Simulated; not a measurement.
Structure: AlB3As4, ordered on the zincblende lattice (R3m) with 8 atoms a cell, at its r2SCAN minimum. Space group R3m (No. 160), trigonal; conventional cell a = 3.525 Å, c = 35.322 Å, 15.84 Å³ an atom. Around B lie 4 As at 2.07–2.14 Å; around Al lie 4 As at 2.31–2.47 Å; around As lie 4 B at 2.07–2.14 Å; around As lie 3 B at 2.14 Å and 1 Al at 2.47 Å; around As lie 1 B at 2.07 Å and 3 Al at 2.31 Å.

```
B Al As
1.0
     1.76249    1.01757   11.77407
    -1.76249    1.01757   11.77407
     0.00000   -2.03515   11.77407
B Al As
3 1 4
Direct
  0.99456 0.99456 0.99456
  0.25051 0.25051 0.25051
  0.50631 0.50631 0.50631
  0.75067 0.75067 0.75067
  0.30923 0.30923 0.30923
  0.56498 0.56498 0.56498
  0.82049 0.82049 0.82049
  0.05325 0.05325 0.05325
```

3 runs of the program on this cell differ in the functional (and in the settings that go with it). Levels are in eV from each run's valence top; v1 is the last filled band, c1 the first empty one.

Run A, mean stress -0.9 GPa (compression positive):
```tsv
point	v2	v1	c1	c2
Γ	0.00	0.00	2.31	2.73
T	-0.05	-0.05	2.31	2.75
H₂	-4.05	-3.77	2.64	2.90
L	-3.34	-1.91	1.76	2.17
S₀	-4.06	-3.73	2.56	3.06
F	-2.75	-1.82	1.47	1.76
```

Run B, mean stress 0.0 GPa (compression positive):
```tsv
point	v2	v1	c1	c2
Γ	0.00	0.00	1.13	1.53
T	-0.06	-0.06	1.13	1.55
H₂	-3.83	-3.61	1.58	1.83
L	-3.20	-1.79	0.68	1.13
S₀	-3.85	-3.57	1.51	1.98
F	-2.64	-1.72	0.47	0.68
```

Run C, mean stress -0.8 GPa (compression positive):
```tsv
point	v2	v1	c1	c2
Γ	0.00	0.00	1.63	2.05
T	-0.05	-0.05	1.64	2.07
H₂	-4.00	-3.73	1.96	2.22
L	-3.31	-1.88	1.07	1.50
S₀	-4.02	-3.70	1.88	2.38
F	-2.73	-1.80	0.80	1.08
```

Task: Match the runs to r2SCAN, HSE06, PBE0.

Result: A is PBE0, B is r2SCAN, C is HSE06. In order of the gap: r2SCAN 0.37, HSE06 0.72, PBE0 1.40 eV. The stress vanishes for r2SCAN, which relaxed the cell.

Note: simulated data, non-magnetic, for a generated structure that need not be the stable one.

The runs are scalar-relativistic, without spin-orbit coupling.

The program warns that its thresholds are loose for a hybrid's stress.

Wall time of the runs with 8 atoms in the input: PBE band structure, 12 s; r2SCAN single point, 23 s; PBE relaxation, 57 s; r2SCAN relaxation, 68 s; HSE06 single point, 6.8 min; PBE0 single point, 6.9 min. They ran on 4 threads of Arm Neoverse V2. Launch command: `dft run input.yaml --threads 4 --pin off --max-ram 6451MiB --backend cpu --events-out ev --progress --plain --runs-dir out`. This isn't a like-for-like benchmark. The hosts were shared, so the times are rough. The program was a development build.
